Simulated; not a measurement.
**KCo₂Se₂: reading a single point**

```
K Co Se
1.0
     0.00000    3.94529    0.00000
     3.94529    0.00000    0.00000
     1.97265    1.97265   -6.76858
K Co Se
1 2 2
Direct
  0.00000 0.00000 0.00000
  0.75000 0.25000 0.50000
  0.25000 0.75000 0.50000
  0.35429 0.35429 0.29142
  0.64571 0.64571 0.70858
```

Single point with PBE, spin-orbit coupling. Cutoff 420 eV, PAW datasets, 5×5×5 Γ-centred k mesh, fermi-dirac filling (width 0.1 eV).

Magnetic state (reached from a saved solution, and it need not be the lowest): Co2 along (0.71, 0.71, -0.01), Co3 along (0.71, 0.71, -0.01).

Problem. Give the spin moments.

Solution. Co2 1.59, Co3 1.59 μB of spin moment in Bader basins; net size 3.52 μB a cell.

Problem. What happens at the Fermi level?

Solution. It is a metal, with about 5.1 states/eV a cell as the mean within 0.25 eV of the Fermi level, mostly Co d (77 %) and Se p (19 %).

Problem. How is the charge shared?

Solution. Bader charges in e: K +0.79, Co +0.39, Se -0.79. In the mean K gives up most and Se takes most.

Problem. Which atom feels the largest force, and which way?

Solution. The largest is on Se4 (and as large on other atoms): 0.46 eV/Å, components (0.00, 0.00, -0.46). It makes 54° with the line to a nearest neighbour, Co2 at 2.43 Å.

Problem. Is the cell too large or too small?

Solution. The pressure is -2.3 GPa (compression positive), so with the atoms held at these fractions the cell would first shrink. The principal stresses -2.8, -2.8, -1.5 GPa differ, so its shape would change too.

Origin: a known structure type with other elements, at an estimated volume, so it need not be a known compound. Caveats: the k mesh is coarse if the cell is a metal; the SCF threshold is loose for a stress.

Timing: the run behind this (5 atoms in its input) took 2.2 min (wall time) on 2 threads (processor not recorded). The program was a development build.
